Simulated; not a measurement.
All numbers below come from an electronic-structure code, DFT PBE, scalar-relativistic, plane waves, PAW. All cells share a 420 eV cutoff and Γ-centred k meshes spaced at most about 0.3 Å⁻¹ (2π included). No spin polarisation.

Temperature and zero-point effects are left out.

Question: Order these relaxed structures of In2Ge2O3 by energy, lowest first, with the energy over the lowest of them.
A.

Space group I2_13 (No. 199). a = 8.670 Å, b = 8.670 Å, c = 8.670 Å, α = 90.00°, β = 90.00°, γ = 90.00°
| atom | site | symmetry | x | y | z |
| --- | --- | --- | --- | --- | --- |
| In | 8a | .3. | 0.5192 | 0.9808 | 0.0192 |
| Ge | 8a | .3. | 0.1869 | 0.1869 | 0.1869 |
| O | 12b | 2.. | 0.2500 | 0.0818 | 0.0000 |

B.

Space group C2/m (No. 12). a = 12.849 Å, b = 3.245 Å, c = 6.393 Å, α = 90.00°, β = 111.64°, γ = 90.00°
```
atom  site  symmetry       x       y       z
  In    4i         m  0.3852  0.0000  0.0684
  Ge    4i         m  0.1407  0.0000  0.4716
   O    4i         m  0.1949  0.5000  0.3395
   O    2a       2/m  0.0000  0.0000  0.0000
```

Answer: A (0 meV/atom), B (76 meV/atom). Counting O atoms around Ge and In (those within 1.25 times the shortest such distance or 1.15 times the sum of covalent radii, 1.27 where that leaves under three; the shortest distance is added where it exceeds 1.18 times the sum of covalent radii): A has In 3 from 2.5 Å, Ge 3; B has In 3, Ge 3. Both come from invented guesses.

Weakly bound directions are ill-defined at this level, which has no dispersion term (C2/m), and this can change margins and order among such cells. Cells relaxed within their symmetry can be saddle points. Some types were kept out of the candidates beforehand, so the set may lack a known form.
